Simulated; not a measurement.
Is this TiRu3O8 structure a true minimum?

The structure comes from a generated guess, relaxed at this level; another structure or a mixture of phases may lie lower.

Theory: DFT PBE, scalar-relativistic, plane waves, PAW. Settings: cutoff 420 eV, Γ-centred mesh 8×8×8 on the computed 12-atom cell, Gaussian smearing of 0.10 eV; no spin polarisation.

The cell below (12 atoms, space group Immm (No. 71)) is relaxed within its symmetry.

```
CELL_PARAMETERS angstrom
-2.94064 3.30594 3.30898
2.94064 -3.30594 3.30898
2.94064 3.30594 -3.30898
ATOMIC_POSITIONS crystal
Ti 0.50000 0.50000 0.00000
Ru 0.00000 0.73677 0.73677
Ru 0.00000 0.26323 0.26323
Ru 0.50000 0.00000 0.50000
O 0.70047 0.74019 0.44066
O 0.70047 0.25981 0.96028
O 0.21324 0.71324 0.50000
O 0.18570 0.18570 0.00000
O 0.29953 0.74019 0.03972
O 0.29953 0.25981 0.55934
O 0.78676 0.28676 0.50000
O 0.81430 0.81430 0.00000
```

For the test it was strained at random (σ = 1.5 % a component), the atoms were moved at random (σ = 0.15 Å), and all was relaxed again on a coarse 6×6×6 mesh (in the run’s order of axes) with 0.20 eV smearing, with no symmetry imposed.

Q: What happens?

A: It returns, within 1 meV/atom of the unmoved cell on that mesh and with the same symmetry when read at 0.1 Å. No instability shows in this cell; modes of other wave vectors, which need another repeat, aren't tested.

Wall time of the runs with 12 atoms in the input, where recorded: PBE single point, 8.5 s; PBE cell relaxation (2 runs), 1.7 to 6.2 min each. They ran on 4 threads of Intel Xeon at 2.7 GHz. Launch command: `dft run input.yaml --threads 4 --pin off --max-ram 8192MiB --backend cpu --events-out ev --progress --plain --runs-dir out`. Each time covers all that its run computed. The hosts were shared with other jobs. The program was a development build.
